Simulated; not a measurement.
# InBi: a single-point run

Wanted: a converged single-point run for InBi, and a check of what comes out. The structure is shown as the input types it. The cell is built on a prototype (zincblende) and needn't be the phase found in nature.

Program: an electronic-structure code. Level of theory: density functional or hybrid calculation with the settings of its input, plane waves (as first typed). These are calculated values, not measurements.

2 further runs of the same task are left out: 2 that didn't finish.

**1. The starting structure**

The structure is cubic, space group F-43m (No. 216). The conventional cell has a = 6.762 Å, b = 6.762 Å, c = 6.762 Å, α = 90.00°, β = 90.00°, γ = 90.00°. In (site symmetry -43m) has 4 Bi at 2.93 Å as nearest neighbours. Around Bi (site symmetry -43m) lie 4 In at 2.93 Å.

As a file:

```cif
data_structure
_symmetry_space_group_name_H-M 'F-43m'
_symmetry_Int_Tables_number 216
_cell_length_a 6.7616
_cell_length_b 6.7616
_cell_length_c 6.7616
_cell_angle_alpha 90.000
_cell_angle_beta 90.000
_cell_angle_gamma 90.000
_cell_volume 309.13
loop_
_atom_site_label
_atom_site_type_symbol
_atom_site_symmetry_multiplicity
_atom_site_Wyckoff_symbol
_atom_site_fract_x
_atom_site_fract_y
_atom_site_fract_z
_atom_site_occupancy
In1 In 4 a 0.00000 0.00000 0.00000 1
Bi1 Bi 4 d 0.25000 0.25000 0.75000 1
```

**2. The calculation**

input.yaml

```yaml
crystal:
  lattice:
    - [0.0, 3.3807788099, 3.3807788099]
    - [3.3807788099, 0.0, 3.3807788099]
    - [3.3807788099, 3.3807788099, 0.0]
  atoms:
    - { symbol: In, position: [0.0, 0.0, 0.0] }
    - { symbol: Bi, position: [0.25, 0.25, 0.25] }
kpoints:
  mp_grid: { grid: [1, 1, 1] }
hamiltonian:
  xc: pbesol
scf:
  occupations: { method: fermi_dirac, width: 0.02 }
  n_extra_bands: 4
output:
  forces: true
  stress: true
  eigenvalues: true
```

Run with:

```
$ dft run input.yaml --threads 4 --pin off --max-ram 3686MiB --backend cpu --events-out ev --progress --plain --runs-dir out
```

Q: Will this input give a usable result? If not, why, and what should change?

The program finished normally. It gives a pressure of 41 GPa, which is large; a structure far from rest gives such values too, whatever the setting.

Look at the input: kpoints.mp_grid.grid is [1, 1, 1]. Band dispersion is ignored when only one k-point is used.

Run again and compare: set kpoints.mp_grid.grid to [4, 4, 4].

Time and hardware: of two timed runs behind this (inputs of 2 atoms), the shorter took 0.61 s of wall time and the longer 0.63 s, on 4 threads (processor not recorded). Among them: PBEsol single point, 0.63 s. The program was a development build.
